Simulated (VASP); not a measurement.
# CaO in VASP: relaxation of the atoms with PBE

Aim: the relaxation of the atoms of CaO with PBE.

Program: VASP 6.6.1. These are calculated values, not measurements. Logs are shortened: lines on timing, memory, paths and dates and some standing lists are left out, and cuts for length are marked.

### Step 1. The slab as given

The cell holds a slab with vacuum, 8 atoms: a = 3.380 Å, b = 3.380 Å, c = 21.170 Å, α = 90.00°, β = 90.00°, γ = 90.00°.

The cell was built by a generator and needn't be a form met in nature.

### Step 2. Relaxation of the atoms, PBE

The input, INCAR:

```
  PREC = Accurate
  ENCUT = 520
  EDIFF = 1E-6
  ISMEAR = 0
  SIGMA = 0.03
  LREAL = False
  LASPH = True
  NELM = 120
  ALGO = Fast
  ISIF = 2
  LWAVE = False
  LCHARG = False
  LDIPOL = True
  IDIPOL = 3
  DIPOL = 0.5 0.5 0.500
  GGA = PE
  IBRION = 2
  NSW = 90
  EDIFFG = -0.01
  KPAR = 2
```

The input, KPOINTS:

```
regular mesh
0
Gamma
  8 8 1
```

The input, POSCAR:

```
CaO
1.0
    3.3799704000      0.0000000000      0.0000000000
    0.0000000000      3.3799704000      0.0000000000
    0.0000000000      0.0000000000     21.1700000000
Ca O
4 4
Direct
    0.0000000000      0.0000000000      0.3306565900
    0.5000000000      0.5000000000      0.4435522000
    0.0000000000      0.0000000000      0.5564478000
    0.5000000000      0.5000000000      0.6693434100
    0.5000000000      0.5000000000      0.3306565900
    0.0000000000      0.0000000000      0.4435522000
    0.5000000000      0.5000000000      0.5564478000
    0.0000000000      0.0000000000      0.6693434100
```

Potentials or basis: VASP PAW PBE potentials, release 64 (Ca_sv, O).

Command:

```sh
cat potpaw_PBE.64/Ca_sv/POTCAR potpaw_PBE.64/O/POTCAR > POTCAR
mpirun -np 2 vasp_std > vasp.out
```

OUTCAR:

```text
PREC = Accurate
   ENCUT = 520
   EDIFF = 1E-6
   ISMEAR = 0
   LREAL = False
   LASPH = True
   NELM = 120
   ISIF = 2
   GGA = PE
   IBRION = 2
   NSW = 90
   EDIFFG = -0.01

 ion  position               nearest neighbor table
   1  0.000  0.000  0.331-   5 2.39   5 2.39   5 2.39   5 2.39   6 2.39
   2  0.500  0.500  0.444-   7 2.39   6 2.39   6 2.39   6 2.39   6 2.39   5 2.39
   3  0.000  0.000  0.556-   6 2.39   7 2.39   7 2.39   7 2.39   7 2.39   8 2.39
   4  0.500  0.500  0.669-   8 2.39   8 2.39   8 2.39   8 2.39   7 2.39
   5  0.500  0.500  0.331-   1 2.39   1 2.39   1 2.39   1 2.39   2 2.39
   6  0.000  0.000  0.444-   3 2.39   2 2.39   2 2.39   2 2.39   2 2.39   1 2.39
   7  0.500  0.500  0.556-   2 2.39   3 2.39   3 2.39   3 2.39   3 2.39   4 2.39
   8  0.000  0.000  0.669-   4 2.39   4 2.39   4 2.39   4 2.39   3 2.39

  LATTYP: Found a simple tetragonal cell.
 ALAT       =     3.3799704000
 C/A-ratio  =     6.2633684603

  Lattice vectors:

 A1 = (   3.3799704000,   0.0000000000,   0.0000000000)
 A2 = (   0.0000000000,   3.3799704000,   0.0000000000)
 A3 = (   0.0000000000,   0.0000000000,  21.1700000000)

Analysis of symmetry for initial positions (statically):
=====================================================================
 Subroutine PRICEL returns:
 Original cell was already a primitive cell.

 Routine SETGRP: Setting up the symmetry group for a
 simple tetragonal supercell.

 Subroutine GETGRP returns: Found 16 space group operations
 (whereof  8 operations were pure point group operations)
 out of a pool of 16 trial point group operations.

The static configuration has the point symmetry C_4v.
 The point group associated with its full space group is D_4h.

Analysis of symmetry for dynamics (positions and initial velocities):
=====================================================================
 Subroutine PRICEL returns:
 Original cell was already a primitive cell.

 Routine SETGRP: Setting up the symmetry group for a
 simple tetragonal supercell.

 Subroutine GETGRP returns: Found 16 space group operations
 (whereof  8 operations were pure point group operations)
 out of a pool of 16 trial point group operations.

The dynamic configuration has the point symmetry C_4v.
 The point group associated with its full space group is D_4h.

 Subroutine INISYM returns: Found 16 space group operations
 (whereof  8 operations are pure point group operations),
 and found     1 'primitive' translations

----------------------------------------------------------------------------------------

                                     Primitive cell

  volume of cell :     241.8503

  direct lattice vectors                    reciprocal lattice vectors
     3.379970400  0.000000000  0.000000000     0.295860579  0.000000000  0.000000000
     0.000000000  3.379970400  0.000000000     0.000000000  0.295860579  0.000000000
     0.000000000  0.000000000 21.170000000     0.000000000  0.000000000  0.047236656

  length of vectors
     3.379970400  3.379970400 21.170000000     0.295860579  0.295860579  0.047236656

  position of ions in fractional coordinates (direct lattice)
     0.000000000  0.000000000  0.330656590
     0.500000000  0.500000000  0.443552200
     0.000000000  0.000000000  0.556447800
     0.500000000  0.500000000  0.669343410
     0.500000000  0.500000000  0.330656590
     0.000000000  0.000000000  0.443552200
     0.500000000  0.500000000  0.556447800
     0.000000000  0.000000000  0.669343410

  ion indices of the primitive-cell ions
   primitive index   ion index
                 1           1
                 2           2
                 3           3
                 4           4
                 5           5
                 6           6
                 7           7
                 8           8

----------------------------------------------------------------------------------------

 KPOINTS: regular mesh

Automatic generation of k-mesh.
 Grid dimensions read from file:
 generate k-points for:    8    8    1

 Generating k-lattice:

  Cartesian coordinates                     Fractional coordinates (reciprocal lattice)
     0.036982572  0.000000000  0.000000000     0.125000000  0.000000000  0.000000000
     0.000000000  0.036982572  0.000000000     0.000000000  0.125000000  0.000000000
     0.000000000  0.000000000  0.047236656     0.000000000  0.000000000  1.000000000

  Length of vectors
     0.036982572  0.036982572  0.047236656

  Shift w.r.t. Gamma in fractional coordinates (k-lattice)
     0.000000000  0.000000000  0.000000000

 Subroutine IBZKPT returns following result:
 ===========================================

 Found     15 irreducible k-points:

 Following reciprocal coordinates:
            Coordinates               Weight
  0.000000  0.000000  0.000000      1.000000
  0.125000  0.000000  0.000000      4.000000
  0.250000  0.000000  0.000000      4.000000
  0.375000  0.000000  0.000000      4.000000
  0.500000  0.000000  0.000000      2.000000
  0.125000  0.125000  0.000000      4.000000
  0.250000  0.125000  0.000000      8.000000
  0.375000  0.125000  0.000000      8.000000
  0.500000  0.125000  0.000000      4.000000
  0.250000  0.250000  0.000000      4.000000
  0.375000  0.250000  0.000000      8.000000
  0.500000  0.250000  0.000000      4.000000
  0.375000  0.375000  0.000000      4.000000
  0.500000  0.375000  0.000000      4.000000
  0.500000  0.500000  0.000000      1.000000
   k-points           NKPTS =     15   k-points in BZ     NKDIM =     15   number of bands    NBANDS=     38
   number of dos      NEDOS =    301   number of ions     NIONS =      8
   total plane-waves  NPLWV = 125440
   dimension x,y,z NGX =    28 NGY =   28 NGZ =  160
   dimension x,y,z NGXF=    56 NGYF=   56 NGZF=  320
   ions per type =               4   4
   NGX,Y,Z   is equivalent  to a cutoff of  13.77, 13.77, 12.56 a.u.
   NGXF,Y,Z  is equivalent  to a cutoff of  27.54, 27.54, 25.13 a.u.
 SYSTEM =  unknown system
   PREC   = accura    normal or accurate (medium, high low for compatibility)
   ISTART =      0    job   : 0-new  1-cont  2-samecut
   ICHARG =      2    charge: 1-file 2-atom 10-const
   ISPIN  =      1    spin polarized calculation?
   LNONCOLLINEAR =      F non collinear calculations
   LSORBIT =      F    spin-orbit coupling
   LASPH  =      T    aspherical Exc in radial PAW
   ENCUT  =  520.0 eV  38.22 Ry    6.18 a.u.   6.28  6.28 39.36*2*pi/ulx,y,z
   NELM   =    120;   NELMIN=  2; NELMDL= -5     # of ELM steps
   EDIFF  = 0.1E-05   stopping-criterion for ELM
   LREAL  =      F    real-space projection
   EDIFFG = -.1E-01   stopping-criterion for IOM
   NSW    =     90    number of steps for IOM
   IBRION =      2    ionic relax: 0-MD 1-quasi-New 2-CG
   NFREE  =      1    steps in history (QN), initial steepest desc. (CG)
   ISIF   =      2    stress and relaxation
   ISYM   =      2    0-nonsym 1-usesym 2-fastsym
   POTIM  = 0.5000    time-step for ionic-motion
   TEBEG  =    0.0;   TEEND  =   0.0 temperature during run
   PSTRESS=    0.0 pullay stress
   NELECT =      64.0000    total number of electrons
   NUPDOWN=      -1.0000    fix difference up-down
   EMIN   =  10.00;   EMAX   =-10.00  energy-range for DOS
   EFERMI =   0.00;   METHOD = LEGACY
   ISMEAR =     0;   SIGMA  =   0.03  broadening in eV -4-tet -1-fermi 0-gaus
   EFERMI_NEDOS =   21; number of points for ismear=-14 and -15
   IALGO  =     68    algorithm
   IMIX   =      4    mixing-type and parameters
     AMIX     =   0.40;   BMIX     =  1.00
     AMIX_MAG =   1.60;   BMIX_MAG =  1.00
  volume/ion in A,a.u.               =      30.23       204.01
  Fermi-wavevector in a.u.,A,eV,Ry     =   1.051040  1.986178 15.030155  1.104685
  Thomas-Fermi vector in A             =   2.186067
   LORBIT       =      0    0 simple, 1 ext, 2 COOP (PROOUT), +10 PAW based schemes
   GGA     = PE    functional components
   LHFCALC =     F    Hartree Fock is set to
   AEXX    =    0.0000 exact exchange contribution
   IVDW    =     0    specifies the selected vdW correction
   LEPSILON=     F    determine dielectric tensor
   LRPA    =     F    only Hartree local field effects (RPA)
 conjugate gradient relaxation of ions
 non-spin polarized calculation
 RMM-DIIS sequential band-by-band and
 Gauss-broadening in eV      SIGMA  =   0.03
  energy-cutoff  :      520.00
  volume of cell :      241.85
 maximum number of plane-waves:      6560
 NGX is ok and might be reduce to    28
   NGX = 13   NGY = 13   NGZ = 79

--------------------------------------- Ionic step        1  -------------------------------------------

 number of electron      63.9999994 magnetization

 Free energy of the ion-electron system (eV)
  ---------------------------------------------------
  ext. energy  EPLUGINS =         0.00000000
  ---------------------------------------------------
  free energy    TOTEN  =       -50.31563792 eV

  energy without entropy =      -50.31563792  energy(sigma->0) =      -50.31563792

------------------------ aborting loop because EDIFF is reached ----------------------------------------

  FORCE on cell =-STRESS in cart. coord.  units (eV):
  Direction    XX          YY          ZZ          XY          YZ          ZX
  --------------------------------------------------------------------------------------
  -------------------------------------------------------------------------------------
  Total       -0.3340437     -0.3340437      0.8533957      0.0000000     -0.0000000      0.0000000
  in kB       -2.2129278     -2.2129278      5.6534607      0.0000000     -0.0000000      0.0000000
  external PRESSURE =       0.4092017 kB  Pullay stress =       0.0000000 kB
[... 279 lines left out ...]
  energy  without entropy=      -50.3269354099  energy(sigma->0) =      -50.32693541

--------------------------------------- Ionic step        8  -------------------------------------------

 number of electron      64.0000000 magnetization

 dipolmoment           0.000000      0.000000     -0.000000 electrons x Angstroem

------------------------ aborting loop because EDIFF is reached ----------------------------------------

  FORCE on cell =-STRESS in cart. coord.  units (eV):
  Direction    XX          YY          ZZ          XY          YZ          ZX
  --------------------------------------------------------------------------------------
  -------------------------------------------------------------------------------------
  Total       -0.5306877     -0.5306877      0.1102285      0.0000000      0.0000000      0.0000000
  in kB       -3.5156282     -3.5156282      0.7302269      0.0000000      0.0000000      0.0000000
  external PRESSURE =      -2.1003432 kB  Pullay stress =       0.0000000 kB
[... 27 lines left out ...]
  energy  without entropy=      -50.3278812588  energy(sigma->0) =      -50.32788126

--------------------------------------- Ionic step        9  -------------------------------------------

 number of electron      63.9999997 magnetization

 dipolmoment           0.000000      0.000000      0.000000 electrons x Angstroem

 Free energy of the ion-electron system (eV)
  ---------------------------------------------------
  ext. energy  EPLUGINS =         0.00000000
  ---------------------------------------------------
  free energy    TOTEN  =       -50.32836591 eV

  energy without entropy =      -50.32836591  energy(sigma->0) =      -50.32836591

 E-fermi :  -0.7886     XC(G=0):  -5.4727

 val. band max:       -1.0171493247   @ k =   0.0000   0.0000   0.0000
 cond. band min:       1.8135753711   @ k =   0.0000   0.0000   0.0000
 fundamental gap:      2.8307246958
 Fermi energy:        -0.7885858131

 k-point     1 :       0.0000    0.0000    0.0000
  band No.  band energies     occupation
      1     -39.1005      2.00000
      2     -39.1000      2.00000
      3     -38.6952      2.00000
      4     -38.6330      2.00000
      5     -20.4238      2.00000
      6     -20.4017      2.00000
[... 604 lines left out ...]
     37       5.4130      0.00000
     38       5.4131      0.00000

------------------------ aborting loop because EDIFF is reached ----------------------------------------

 vacuum level on the upper side and lower side of the slab       (xc-potential included)        -0.190        -0.190

  FORCE on cell =-STRESS in cart. coord.  units (eV):
  Direction    XX          YY          ZZ          XY          YZ          ZX
  --------------------------------------------------------------------------------------
  -------------------------------------------------------------------------------------
  Total       -0.6010630     -0.6010630     -0.1019353      0.0000000      0.0000000      0.0000000
  in kB       -3.9818409     -3.9818409     -0.6752873      0.0000000      0.0000000      0.0000000
  external PRESSURE =      -2.8796564 kB  Pullay stress =       0.0000000 kB

 VOLUME and BASIS-vectors are now :
 -----------------------------------------------------------------------------
  energy-cutoff  :      520.00
  volume of cell :      241.85
      direct lattice vectors                 reciprocal lattice vectors
     3.379970400  0.000000000  0.000000000     0.295860579  0.000000000  0.000000000
     0.000000000  3.379970400  0.000000000     0.000000000  0.295860579  0.000000000
     0.000000000  0.000000000 21.170000000     0.000000000  0.000000000  0.047236656
[... 14 lines left out ...]
  FREE ENERGIE OF THE ION-ELECTRON SYSTEM (eV)
  ---------------------------------------------------
  free  energy   TOTEN  =       -50.3283659105 eV

  energy  without entropy=      -50.3283659105  energy(sigma->0) =      -50.32836591

 reached required accuracy - stopping structural energy minimisation

 vacuum level on the upper side and lower side of the slab         2.822         2.822
```

Run time: 7.7 min. Hardware: 2 MPI ranks of Intel Xeon Platinum 8559C (Emerald Rapids), shared host; peak memory 0.41 GiB.

What came out:

| Item | Value |
| --- | --- |
| Free energy | -50.3284 eV |
| Energy gained by relaxing | 1.6 meV/atom |
| Ionic steps | 9 |
| Largest force after relaxing | 0.004 eV/Å |
| Band gap on the k mesh | 2.83 eV, direct |

Forces in eV/Å, atoms in the order of the input:
```
Ca   0.000  0.000 -0.002
Ca   0.000  0.000  0.004
Ca   0.000  0.000 -0.004
Ca   0.000  0.000  0.002
O    0.000  0.000 -0.002
O    0.000  0.000  0.002
O    0.000  0.000 -0.002
O    0.000  0.000  0.002
```

Step by step:
| step | energy change (eV) | largest force (eV/Å) | pressure (GPa) |
| --- | --- | --- | --- |
| 1 | 0.0000 | 0.1693 | 0.04 |
| 2 | -0.0056 | 0.1359 | 0.01 |
| 3 | -0.0085 | 0.0967 | -0.02 |
| 4 | -0.0085 | 0.1035 | -0.03 |
| 5 | -0.0102 | 0.0648 | -0.05 |
| 6 | -0.0105 | 0.0459 | -0.06 |
| 7 | -0.0113 | 0.0432 | -0.10 |
| 8 | -0.0122 | 0.0486 | -0.21 |
| 9 | -0.0127 | 0.0036 | -0.29 |

Final structure:
```
Ca O
1.0
     3.37997    0.00000    0.00000
     0.00000    3.37997    0.00000
     0.00000    0.00000   21.17000
Ca O
4 4
Cartesian
  0.0000 3.3800 6.9608
  1.6900 1.6900 9.3635
  0.0000 0.0000 11.8065
  1.6900 1.6900 14.2092
  1.6900 1.6900 6.9811
  0.0000 0.0000 9.3514
  1.6900 1.6900 11.8186
  0.0000 0.0000 14.1889
```
